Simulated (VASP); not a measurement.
# CsI in VASP: one cell, several levels of theory

An exercise on one series of results from a longer session: the logs are not shown, and one member is left open.

Program: VASP 6.6.1. PAW datasets, plane waves. Simulation only: spin-unpolarised, and no claim that this is the phase found in nature.

**The system as given**

The cell comes from an earlier relaxation with r2SCAN in another program.

It is cubic, F-43m (No. 216); conventional cell a = 8.742 Å, 83.51 Å³ an atom. Around Cs lie 4 I at 3.79 Å; around I lie 4 Cs at 3.79 Å.

The structure in full:

```xyz
2
Lattice="0.0000 4.3710 4.3710 4.3710 0.0000 4.3710 4.3710 4.3710 0.0000" Properties=species:S:1:pos:R:3 pbc="T T T"
Cs    0.0000    0.0000    0.0000
I     2.1855    2.1855    2.1855
```

The first run:

Input file INCAR:

```
ENCUT = 520.000000
SIGMA = 0.020000
EDIFF = 1.00e-07
GGA = PE
PREC = Accurate
IBRION = -1
ISIF = 2
ISMEAR = -1
NBANDS = 15
NELM = 120
NSW = 0
LASPH = .TRUE.
LCHARG = .FALSE.
LWAVE = .FALSE.
LREAL = .FALSE.
```

Input file KPOINTS:

```
KPOINTS created by Atomic Simulation Environment
0
Gamma
6 6 6
0 0 0
```

Input file KPOINTS_OPT:

```
special points
6
Reciprocal
0.0000000000 0.0000000000 0.0000000000 1
0.5000000000 0.0000000000 0.5000000000 1
0.5000000000 0.2500000000 0.7500000000 1
0.3750000000 0.3750000000 0.7500000000 1
0.5000000000 0.5000000000 0.5000000000 1
0.6250000000 0.2500000000 0.6250000000 1
```

Input file POSCAR:

```
Cs I
 1.0000000000000000
     0.0000000000000000    4.3710249417000000    4.3710249417000000
     4.3710249417000000    0.0000000000000000    4.3710249417000000
     4.3710249417000000    4.3710249417000000    0.0000000000000000
 Cs  I
   1   1
Cartesian
  0.0000000000000000  0.0000000000000000  0.0000000000000000
  2.1855124708500000  2.1855124708500000  2.1855124708500000
```

Potentials: the recommended PBE PAW datasets, 16 valence electrons in the neutral cell.

Command:

```bash
mpirun -np 1 vasp_std
```

Steps of the session up to this table: Single point with PBE; r2SCAN; Single point with LDA; PBEsol; PBE+SOC at this geometry.

One table of the session follows, with a row left open; its other results are not shown here.

| level | gap (eV) | pressure (GPa) | unnamed code: gap (eV) | unnamed code: pressure (GPa) |
| --- | --- | --- | --- | --- |
| PBE | 3.72 | 0.02 | 3.72 | 0.01 |
| r2SCAN | ? | ? | ? | ? |
| LDA | 3.51 | -0.73 | 3.50 | -0.75 |
| PBEsol | 3.78 | -0.33 | 3.78 | -0.35 |
| PBE+SOC | 3.46 | 0.02 | 3.46 | 0.00 |

**Question.** Estimate the row for r2SCAN.

As computed: gap (eV): 4.28; pressure (GPa): -0.02; the unnamed code: gap (eV): 4.29; the unnamed code: pressure (GPa): -0.03. In the column «gap (eV)» it is the highest.

The two programs agree on the gap within 0.02 eV, far less than the spread between functionals. The two codes have different PAW datasets and cutoffs. VASP's cell holds 16 valence electrons and the unnamed code's 26. LDA means the Perdew–Zunger form in VASP and the Perdew–Wang form in the unnamed code.

Run times: 5 timed runs behind this (inputs of 2 atoms) took 56 s to 6.9 min of wall time each (median 65 s), on one MPI rank of Intel Xeon Platinum 8488C. Among them: PBE single point, 56 s; LDA single point, 58 s; PBEsol single point, 65 s; r2SCAN single point, 3.1 min. Launch command of the longest: `mpirun -np 1 vasp_ncl`. This isn't a like-for-like benchmark. The hosts were shared, so the times are rough.
